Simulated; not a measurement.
# LiC: a line through a two-coordinate scan

Method: DFT PBE, scalar-relativistic, plane waves, PAW.

## Step 1: The system as given

It takes space group Immm (No. 71, orthorhombic). Conventional cell: a = 3.631 Å, b = 4.830 Å, c = 5.372 Å, α = 90.00°, β = 90.00°, γ = 90.00°. Around Li (site symmetry mm2) lie 6 C at 2.20 to 2.38 Å. C (site symmetry m2m) is surrounded by 1 C at 1.26 Å.

Structure file:

```xyz
4
Lattice="-1.8154 2.4152 2.6859 1.8154 -2.4152 2.6859 1.8154 2.4152 -2.6859" Properties=species:S:1:pos:R:3 pbc="T T T"
Li    0.0000    2.4152    1.2788
Li    1.8154    0.0000    1.4071
C     0.0000    0.6289    0.0000
C     0.0000    4.2015    0.0000
```

It is the result of an earlier relaxation at this level (volume 11.78 Å³/atom; gap on the mesh: 3.31 eV).

## Step 2: Plan of the line

Atoms count from 1 in the order of the input.

The energy is mapped over a free internal coordinate and the cell.

The axes are (1) shift of Li1 along [0 0 1], its symmetry partners moved as symmetry demands (measured in the relaxed cell): 9 values from −0.150 Å; (2) volume per atom at fixed shape: 9 values from 10.835 to 12.719 Å³.

Nothing else is relaxed (all other coordinates fixed). Energies count from the relaxed crystal. Points are written as (first, second).

## Step 3: Point (−0.150 Å, 11.541 Å³)

input.yaml

```yaml
crystal:
  lattice:
    - [-1.8032323874, 2.398981665, 2.6679171532]
    - [1.8032323874, -2.398981665, 2.6679171532]
    - [1.8032323874, 2.398981665, -2.6679171532]
  atoms:
    - { symbol: Li, position: [0.7101345168, 0.2101345168, 0.5] }
    - { symbol: Li, position: [0.2898654832, 0.7898654832, 0.5] }
    - { symbol: C, position: [0.1301893309, 0.0, 0.1301893309] }
    - { symbol: C, position: [0.8698106691, 0.0, 0.8698106691] }
basis:
  ecutwfc: 520.0
kpoints:
  mp_grid: { grid: [8, 8, 8] }
hamiltonian:
  xc: pbe
scf:
  occupations: { method: gaussian, width: 0.05 }
output:
  forces: true
  stress: true
  eigenvalues: true
  write_density: true
  write_potential: true
  elf: true
  volumetric_format: npy
```

Run with:

```
$ dft run input.yaml --threads 1 --pin off --max-ram 2048MiB --backend cpu --events-out ev --progress --plain --runs-dir out
```

What time and memory should one allow on 1 thread of Arm Neoverse V1, shared host?

About 4.9 s, with a peak of 0.34 GiB.
